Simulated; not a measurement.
Input and command of a plane-wave DFT calculation:

```yaml
crystal:
  lattice:
    - [-2.8120182558, 2.8120182558, 2.8120182558]
    - [2.8120182558, -2.8120182558, 2.8120182558]
    - [2.8120182558, 2.8120182558, -2.8120182558]
  atoms:
    - { symbol: Ti, position: [0.0, 0.5, 0.5] }
    - { symbol: Ti, position: [0.5, 0.0, 0.5] }
    - { symbol: Ti, position: [0.5, 0.5, 0.0] }
    - { symbol: W, position: [0.0, 0.0, 0.0] }
    - { symbol: C, position: [0.334, 0.334, 0.334] }
    - { symbol: C, position: [0.666, 0.0, 0.0] }
    - { symbol: C, position: [0.0, 0.0, 0.666] }
    - { symbol: C, position: [0.0, 0.666, 0.0] }
basis:
  ecutwfc: 420
kpoints:
  mp_grid: { grid: [4, 4, 4] }
hamiltonian:
  xc: pbesol
scf:
  occupations: { method: gaussian, width: 0.1 }
  lower_state_search: "off"
output:
  forces: true
  stress: true
  eigenvalues: true
relax:
  adjacent_minimum: "off"
  f_tol: 0.04
  max_steps: 70
  cell: { stress_tol: 0.4 }
```

```bash
dft run input.yaml --threads 1 --pin off --max-ram 2560MiB --backend cpu --events-out ev --progress --plain --runs-dir out
```

Processor: Arm Neoverse V1, 1 thread, on a host shared with other jobs.

Estimate time, memory and problem size.

About 32 s on 1 thread of Arm Neoverse V1 (shared host), peak memory 0.34 GiB. It solves 41 bands at 8 k points (the mesh reduced by symmetry) with about 1601 plane waves (on the last cell), in 56 SCF iterations over 9 ionic steps.
